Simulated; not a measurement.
This guess for HCl₄ is about to be relaxed.

```
H Cl
1.0
     4.85610    0.00000    0.00000
     0.00000    4.85610    0.00000
     0.00000    0.00000    4.85610
H Cl
1 4
Direct
  0.00000 0.00000 0.00000
  0.50000 0.50000 0.50000
  0.00000 0.50000 0.50000
  0.50000 0.00000 0.50000
  0.50000 0.50000 0.00000
```

Level of theory: DFT PBE+D3(BJ), scalar-relativistic, plane waves, PAW. Cutoff 420 eV, Gaussian smearing, Γ-centred meshes. Cell and atoms relax on a converged mesh. In metals the finer mesh still leaves noise of several meV/atom or more. The steps can't lower the symmetry of their start. No spin polarisation.

A guess keeps its type if space group and coordination stay and the shape of the cell changes little (axis ratios within about 15 %, angles within 6°); the volume may change.

Task: Will the relaxed cell still be of the starting type?

Result: It keeps its type: symmetry leaves only the cell edge free. The symmetry stays Pm-3m (No. 221). The volume per atom grows by 2.4 %, from 22.9 to 23.4 Å³. The shortest distance goes from 2.43 Å (Cl–Cl) to 2.45 Å (Cl–Cl). Counting neighbours within 15 % of an atom's shortest distance, the start has Cl 2/6, H 12 and the end Cl 2/6, H 12.

Energies over the elements count from the elements' standard structures at the same level (Cl₂, H₂ as molecules), with no fitted energy shifts.

Task: At what energy does it end?

Result: +0.78 eV/atom. The separate elements lie lower, so it is unstable against them.

The last run used an 8×8×8 mesh for its 5-atom cell and Gaussian smearing of 0.10 eV. An odd number of electrons in the primitive cell allows no gap without spin; a larger cell or a magnetic state could open one. H stands nearly free of neighbours here, and without spin polarisation the energy of such atoms comes out too high. The cell is a metal run without spin; a magnetic state may lie lower. With hydrogen, zero-point motion can shift formation energies by some tens of meV/atom. A structure relaxed within its symmetry needn't be a true minimum. Another cell of HCl4 relaxed alike, in I4/mmm, lies 0.54 eV/atom lower, so this cell isn't the stable form at this level.

In counts of neighbours, a slash parts the counts of unlike sites.

Wall time of the runs with 5 atoms in the input, where recorded: PBE+D3(BJ) single point, 3.2 s; PBE+D3(BJ) cell relaxation (2 runs), 39 to 73 s each. They ran on one thread of Intel Xeon at 2.5 GHz (Skylake/Cascade Lake). Launch command: `dft run input.yaml --threads 1 --pin off --max-ram 2560MiB --backend cpu --events-out ev --progress --plain --runs-dir out`. The times give a sense of scale, and aren't a controlled comparison. The hosts were shared, so the times are rough. The program was a development build.
